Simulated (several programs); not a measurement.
Many methods on one cell: SrFI (Janus 2H monolayer)

SrFI (Janus 2H monolayer), relaxed with r2SCAN in the unnamed code, was computed with several methods. The sheet's in-plane cell has a = 4.091 Å, b = 4.091 Å (γ = 120.0°), and its outermost atoms lie 3.22 Å apart along the normal. Sr has 3 F at 2.57 Å and 3 I at 3.24 Å; F has 3 Sr at 2.57 Å and 1 I at 3.22 Å; I has 1 F at 3.22 Å and 3 Sr at 3.24 Å. Computed, not measured; no magnetism was allowed, and whether the structure is a known phase isn't checked.

```xyz
3
Lattice="4.0909 0.0000 0.0000 -2.0454 3.5428 0.0000 0.0000 0.0000 31.0090" Properties=species:S:1:pos:R:3 pbc="T T F"
Sr    0.0000    2.3619    9.4063
F     2.0454    1.1809   10.4071
I     2.0454    1.1809    7.1866
```
The sheet repeats along a and b alone.

Gaps and times are for a single point on this cell. Times are rough, from shared hosts (Arm Neoverse V1; Arm Neoverse V2), and each method has its own mesh and cell size. PM6 (MOPAC), PM7 (MOPAC), GFN1-xTB (tblite), GFN2-xTB (tblite) treat a cluster of cells at its zone centre, which samples few k points: where these miss a band edge, the gap comes out too large for that reason alone. Gaps from k meshes are read at a limited set of points (mesh, symmetry points, PBE's band edges), so each method's own least gap may be somewhat smaller. xTB and the PM methods were fitted mostly to molecules, and can miss a solid's gap by electronvolts. Minimal bases can be far off for gaps. Times of the plane-wave rungs are withheld (a dash), since they come from other jobs, hosts and meshes; the meshes of hybrids and Hartree-Fock don't converge their gaps to the digits shown. GLLB-SC's gap includes the derivative discontinuity. d marks a direct gap, i an indirect one (no mark: not told apart).

| method | kind | gap (eV) | atoms computed | processor time |
| --- | --- | --- | --- | --- |
| PM6 (MOPAC) | semi-empirical | 7.92 | cluster | – |
| PM7 (MOPAC) | semi-empirical | 6.83 | cluster | – |
| GFN1-xTB (tblite) | tight binding | 2.97 | cluster | – |
| GFN2-xTB (tblite) | tight binding | 2.47 | cluster | – |
| light PBE (260 eV, its own mesh) | light plane-wave | 2.30 d | 3 | 5.4 s |
| PBE/single zeta (GPAW) | small basis | 2.61 d | 3 | – |
| PBE | semilocal | 2.32 d | 3 | – |
| LDA | semilocal | 2.18 d | 3 | – |
| r2SCAN | semilocal | 2.74 d | 3 | – |
| GLLB-SC (GPAW) | model potential | 5.44 | 3 | – |
| PBE+SOC | semilocal | 2.00 d | 3 | – |
| HSE06 | hybrid | 3.11 d | 3 | – |
| PBE0 | hybrid | 3.79 d | 3 | – |
| LC-ωPBE | hybrid | 7.05 d | 3 | – |
| Hartree-Fock | exact exchange | 6.51 d | 3 | – |

Against HSE06 (3.11 eV) the nearest gap at the points sampled is that of GFN1-xTB (tblite) (-0.14 eV) and the farthest that of PM6 (MOPAC) (+4.81 eV). HSE06 is only a yardstick of convenience, and nearness to it can be luck.

Only the rows marked +SOC include spin-orbit coupling.
